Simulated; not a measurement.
Levels of theory on BaCeO₃ (perovskite start)

The compound was started in one structure type and brought to zero pressure at each level (plane-wave PAW code unnamed, Gaussian smearing of 0.05 eV, scalar-relativistic unless SOC, spin–orbit coupling, is named; HSE06 only scales a shape relaxed with PBE on its coarser mesh).

Whether the compound forms in this structure isn't claimed.

The cell at PBE (neighbours within 15 % of each site's shortest distance, so a longer bond may be listed from one end only): It takes space group Pm-3m (No. 221, cubic). Conventional cell: a = 4.469 Å, b = 4.469 Å, c = 4.469 Å, α = 90.00°, β = 90.00°, γ = 90.00°. Ba (site symmetry m-3m) has 12 O at 3.16 Å as nearest neighbours. Around Ce (site symmetry m-3m) lie 6 O at 2.23 Å. O (site symmetry 4/mmm) has 2 Ce at 2.23 Å as nearest neighbours.

```csv
level,cutoff (eV),k-mesh,final group,a (Å),V (Å³/atom),gap (eV),B0 (GPa),E_f (eV/atom)
PBE,420,6×6×6,Pm-3m,4.469,17.85,2.30,111,-3.12
HSE06,420,4×4×4,Pm-3m,4.424,17.32,4.31,130,–
```

Volumes against PBE: HSE06 −2.9 %. HSE06 opens the gap from 2.30 eV to 4.31 eV: its share of exact exchange removes part of the self-interaction and lowers filled states against empty ones (its volume differs by −2.9 % and its mesh is coarser).

Spin–orbit coupling is left out, which matters for the heaviest elements here. The gaps are differences of one-electron levels. E_f is the formation energy from the elements run alike, at 0 K, without zero-point energy or any correction for the binding of gas molecules; it is good to about 0.01 eV/atom as a calculation, less where an element has an open f shell.

All runs used the PAW datasets of the set soft_2.

Wall time of the runs with 5 atoms in the input, where recorded: PBE single point (8 runs), 2 to 25 s each on 4 threads of AMD EPYC (Zen 3); HSE06 single point (5 runs), 19 s to 2.2 min each on 4 threads of Arm Neoverse V2. Launch command: `dft run input.yaml --threads 4 --pin off --max-ram 8192MiB --backend cpu --events-out ev --progress --plain --runs-dir out`. The times give a sense of scale, and aren't a controlled comparison. The hosts were shared, and the program was a development build.
